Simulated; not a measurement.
How far is this Ga₄AsP₃ from the hull?

Computed with DFT PBE, scalar-relativistic, plane waves, PAW. Settings: cutoff 420 eV, Γ-centred meshes spaced at most about 0.3 Å⁻¹ (2π included), Gaussian smearing. No spin polarisation.

The zero of energy is the elements' standard structures at the same level; no fitted shifts are applied. The references include black phosphorus.

These are static total energies at zero pressure. The reference forms of As and P are held partly by dispersion forces, which this level lacks.

The competitors are the elements and 5 reference phases of this chemical system (from databases or known types: AsP, Ga2AsP, Ga3As, GaAs, GaP), relaxed at the same level; other known phases may be missing.

The candidate was reached from: P and As ordered on wurtzite sites.

```
CELL_PARAMETERS angstrom
3.92165 0.00000 0.00000
-1.96083 3.39625 0.00000
0.00000 0.00000 12.93726
ATOMIC_POSITIONS crystal
Ga 0.66667 0.33333 0.50589
Ga 0.66667 0.33333 0.99826
Ga 0.00000 0.00000 0.24436
Ga 0.00000 0.00000 0.75181
P 0.66667 0.33333 0.18356
P 0.66667 0.33333 0.69062
P 0.00000 0.00000 0.93702
As 0.00000 0.00000 0.43648
```

Question: Where does it stand against these competitors?

Answer: Not stable. Its formation energy is -0.395 eV/atom. The lowest competing mixture at this composition is this:

| phase | space group | source | share of atoms | ΔE_f (eV/atom) |
| --- | --- | --- | --- | --- |
| GaAs | F-43m (No. 216) | COD | 0.2500 | -0.352 |
| GaP | F-43m (No. 216) | Materials Project | 0.7500 | -0.432 |

The mixture lies at -0.412 eV/atom, and the candidate lies 17 meV/atom above it. The candidate matches no cell in the subsets of the Crystallography Open Database and the Materials Project at hand. That margin is within the range where metastable phases are often made. Checks: no imaginary mode on a 2×2×1 q mesh.
